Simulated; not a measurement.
A single-point calculation of ScIn3N4 as one 8-atom ordering on the wurtzite lattice with a plane-wave code, at the level r2SCAN. The geometry is the r2SCAN minimum.

```yaml
crystal:
  lattice:
    - [6.4135136022, -1.7711435765, -0.0584765615]
    - [6.4135136022, 1.7711435765, -0.0584765615]
    - [-2.8640809253, 0.0, 5.4072930058]
  atoms:
    - { symbol: In, position: [0.0026771531, 0.0026771531, 0.333305185] }
    - { symbol: In, position: [0.2517695341, 0.2517695341, 0.919015033] }
    - { symbol: "N", position: [0.810120228, 0.810120228, 0.1503248385] }
    - { symbol: "N", position: [0.0596550187, 0.0596550187, 0.7264547824] }
    - { symbol: In, position: [0.4995967009, 0.4995967009, 0.8339437754] }
    - { symbol: Sc, position: [0.7531171573, 0.7531171573, 0.4211505248] }
    - { symbol: "N", position: [0.3065477576, 0.3065477576, 0.6341450868] }
    - { symbol: "N", position: [0.5665164502, 0.5665164502, 0.2316607741] }
kpoints:
  mp_grid: { grid: [8, 8, 6] }
  band_path:
    path:
      - [0.0, 0.0, 0.0]
      - [-0.2746522781, 0.2746522781, 0.0]
      - [0.2746522781, 0.7253477219, 0.0]
      - [0.5, 0.5, 0.0]
      - [0.5, 0.5, -0.5]
      - [0.2500472305, 0.7499527695, -0.5]
      - [-0.2500472305, 0.2500472305, -0.5]
      - [0.0, 0.0, -0.5]
      - [0.0, 0.5, -0.5]
      - [0.111979, 0.111979, 0.041667]
    npoints: 1
hamiltonian:
  xc: r2scan
scf:
  occupations: { method: fixed }
  n_extra_bands: 6
output:
  forces: true
  stress: true
  eigenvalues: true
```

The output follows, shortened, with numbered blanks.
```
scf.n_extra_bands = 6 over 35 filled bands (N_el = 70.0): the run solves 41 bands
Functional definition: r2SCAN
Crystal: 8 atoms, lattice volume = 122.252 Å³
[1]
[2]
SCF converged after 8 iterations
Free energy (F): -20519.630092 eV
[3]
--- Forces (eV/Å), atoms counted from 1 ---
  atom   1  In      0.00329      0.00000      0.00079
  atom   2  In      0.00371      0.00000      0.00232
  atom   3  N     -0.00243      0.00000    -0.00233
  atom   4  N     -0.00321      0.00000    -0.00131
  atom   5  In      0.00215      0.00000      0.00122
  atom   6  Sc      0.00233      0.00000      0.00265
  atom   7  N     -0.00230      0.00000    -0.00193
  atom   8  N     -0.00348      0.00000    -0.00133
--- Stress (GPa, compression-positive) ---
[4]
--- Band table (eV; the first three rows and the last of 114) ---
[5]
```

The rows of the band table are 0: (0, 0, 0) = Γ, 1: (0, 0, 1/6), 2: (0, 0, 1/3), 113: (-1/2, -1/2, -1/2) = M₂.

**Question.** Give the withheld lines. They hold the Fermi energy and the band table, the stress, cutoff and plane waves at Γ, the symmetry found.

**Answer.**
```
[1]
Basis set: ecut = 500 eV, 3097 PW (Γ)
[2]
Symmetry: 2 space group operations
Space group: Cm (ITA 8)
[3]
Fermi energy:    8.794104 eV
[4]
        0.005776       0.000000       0.010461
        0.000000      -0.015332       0.000000
        0.010458       0.000000      -0.007239
  P = ⅓ Tr σ = -0.0056 GPa (-0.056 kbar)
[5]
  k-point 0: bands = […, 7.8183, 7.8793, 7.9788, 8.6963, 8.7165, 8.7941, 9.8520, 12.6898, 12.9251, 13.5130, …]
  k-point 1: bands = […, 7.6605, 7.8838, 8.0700, 8.1511, 8.6927, 8.7585, 10.4989, 12.8314, 13.0253, 13.5726, …]
  k-point 2: bands = […, 7.5056, 7.5084, 7.9711, 8.0964, 8.7146, 8.7416, 11.4816, 12.8731, 13.4278, 13.6967, …]
  k-point 113: bands = […, 7.5093, 7.7972, 7.9552, 8.2873, 8.3602, 8.5055, 12.1323, 12.4348, 13.8311, 14.0353, …]
```
The trailing digits, and the zero of the energies, depend on the potentials and thresholds.

With r2SCAN the valence top lies at k = (0.112, 0.112, 0.042) and the conduction bottom at Γ, 1.058 eV higher; the smallest vertical gap, at Γ, is 1.058 eV. Least and direct gap differ so little that the kind isn't settled. Edges are sought over the mesh and the listed points. The mean stress is close to zero (-0.01 GPa).

Command: `dft run input.yaml --threads 4 --pin off --max-ram 6451MiB --backend cpu --events-out ev --progress --plain --runs-dir out`. Wall time 40 s on 4 threads of Arm Neoverse V2, with other jobs on the host, load about 0.8 per core; peak host memory 1.1 GiB.

Values at 0 K without nuclear motion; spin polarisation is off, and the phase may be a hypothetical one.

Spin-orbit coupling is left out.
